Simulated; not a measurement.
The calculation used an electronic-structure code, DFT PBE, scalar-relativistic, plane waves, PAW. Settings: cutoff 420 eV, Γ-centred meshes spaced at most about 0.3 Å⁻¹, and about 0.25 Å⁻¹ or finer for metals (2π included), Gaussian smearing. No spin polarisation.

These are static total energies at zero pressure.

Two relaxed structures of SnGe₃Se₄:

A. Space group I4/mmm (No. 139), tetragonal, a = 5.778 Å, c = 11.533 Å. Sn is surrounded by 6 Se at 2.89–2.97 Å; Ge on a site of symmetry -4m2 has 6 Se at 2.88–2.89 Å; Ge on a site of symmetry 4/mmm has 6 Se at 2.80–2.89 Å; Se on a site of symmetry 4mm is surrounded by 5 Ge at 2.80–2.89 Å and 1 Sn at 2.97 Å; Se on a site of symmetry mmm is surrounded by 4 Ge at 2.88–2.89 Å and 2 Sn at 2.89 Å.

B. Space group Pmmm (No. 47), orthorhombic, a = 4.073 Å, b = 5.778 Å, c = 8.171 Å. Sn has 6 Se at 2.89–2.96 Å; Ge on a site of symmetry mm2 has 6 Se at 2.86–2.91 Å; Ge on a site of symmetry mmm has 6 Se at 2.81–2.89 Å; Se on a site of symmetry mm2 has 4 Ge at 2.81–2.89 Å and 2 Sn at 2.96 Å; around Se on a site of symmetry mmm lie 2 Sn at 2.89 Å and 4 Ge at 2.91 Å; 1 more site not described.

**Question.** Which placement of the atoms is lower in energy, and by how much?

**Answer.** They are level within the accuracy (5 meV/atom apart, with B the lower in these runs). The two share one framework of sites and differ in which element sits where. A has Sn and Ge ordered on rock salt sites, space group I4/mmm (No. 139), 24.1 Å³/atom and no gap on its mesh; B has Sn and Ge ordered on rock salt sites, space group Pmmm (No. 47), 24.0 Å³/atom and no gap. Counting Ge or Se atoms around Sn (for each partner element, those within 1.25 times its shortest distance or 1.15 times the sum of covalent radii, where it is the nearest in units of that sum or under 1.3), A and B both have Sn 6. Both come from invented guesses. The lowest form computed isn't among them: it has Sn and Ge ordered on rock salt sites, space group R-3m (No. 166), 23.9 Å³/atom and lies 10 meV/atom below the best shown.

For metals, differences of a few meV/atom aren't resolved. Cells relaxed within their symmetry can be saddle points.
